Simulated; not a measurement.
## Levels of theory for Al2BAs3 (ordering on zincblende)

All numbers come from an electronic-structure code. These are computed values for a non-magnetic cell that may be hypothetical; none is a measurement.

The cell is an ordered 6-atom cell of Al2BAs3 on the zincblende lattice (P3m1); cell and atoms were relaxed with r2SCAN. Space group P3m1 (No. 156), trigonal; a = 3.813 Å, c = 9.484 Å in the conventional setting, 19.90 Å³ an atom. Around B lie 4 As at 2.08–2.30 Å; around Al lie 4 As at 2.39–2.46 Å; around Al lie 4 As at 2.39–2.44 Å; around As lie 3 B at 2.30 Å and 1 Al at 2.46 Å; around As lie 4 Al at 2.39–2.44 Å; around As lie 1 B at 2.08 Å and 3 Al at 2.39 Å.

```cif
data_structure
_symmetry_space_group_name_H-M 'P3m1'
_symmetry_Int_Tables_number 156
_cell_length_a 3.8128
_cell_length_b 3.8128
_cell_length_c 9.4845
_cell_angle_alpha 90.000
_cell_angle_beta 90.000
_cell_angle_gamma 120.000
_cell_volume 119.41
loop_
_atom_site_label
_atom_site_type_symbol
_atom_site_symmetry_multiplicity
_atom_site_Wyckoff_symbol
_atom_site_fract_x
_atom_site_fract_y
_atom_site_fract_z
_atom_site_occupancy
B1 B 1 a 0.00000 0.00000 0.00651 1
Al1 Al 1 c 0.66667 0.33333 0.67771 1
Al2 Al 1 b 0.33333 0.66667 0.32304 1
As1 As 1 c 0.66667 0.33333 0.93740 1
As2 As 1 b 0.33333 0.66667 0.57996 1
As3 As 1 a 0.00000 0.00000 0.22538 1
```

Relaxed lattice by functional, symmetry kept:
```json
{"functional": "PBE", "k mesh": "12×12×4", "a (Å)": "3.839", "c (Å)": "9.564", "volume (Å³/atom)": "20.34"}
{"functional": "r2SCAN", "k mesh": "12×12×4", "a (Å)": "3.813", "c (Å)": "9.484", "volume (Å³/atom)": "19.90"}
```

Gaps on the r2SCAN cell, each the least over its mesh and the special points:
```csv
level,k mesh,gap (eV),kind,edges,least direct gap (eV),rough cost
PBE,12×12×4,0.46,direct,Γ,0.46,50 core-seconds
PBE+SOC,12×12×4,0.36,direct,Γ,0.36,4 core-minutes
r2SCAN,12×12×4,0.71,direct,Γ,0.71,90 core-seconds
HSE06,6×6×2,1.16,direct,Γ,1.16,5 core-minutes
PBE0,6×6×2,1.81,direct,Γ,1.81,6 core-minutes
```
PBE, PBE+SOC: smearing of 0.02 eV; the others have fixed occupations.
Wave cutoffs: 420 eV, 500 eV (r2SCAN).
Costs come from shared machines and give only the order; PBE's includes the band path. The runs had 4 threads of Arm Neoverse V1 (shared host).

The HSE06 gap is direct at Γ: 1.16 eV. Spin-orbit coupling changes the PBE gap by -0.10 eV, to 0.36 eV.

r2SCAN covers 36 % of the step from PBE to HSE06, while HSE06 needs about 4 times r2SCAN's rough cost (on a coarser mesh). For gaps to 0.1 eV, spin-orbit coupling (up to 0.10 eV here) has to be included. Among these functionals the gap stays direct.

Only the levels marked +SOC include spin-orbit coupling.

The meshes of the hybrids are coarse, so their gaps aren't converged to the digits shown.
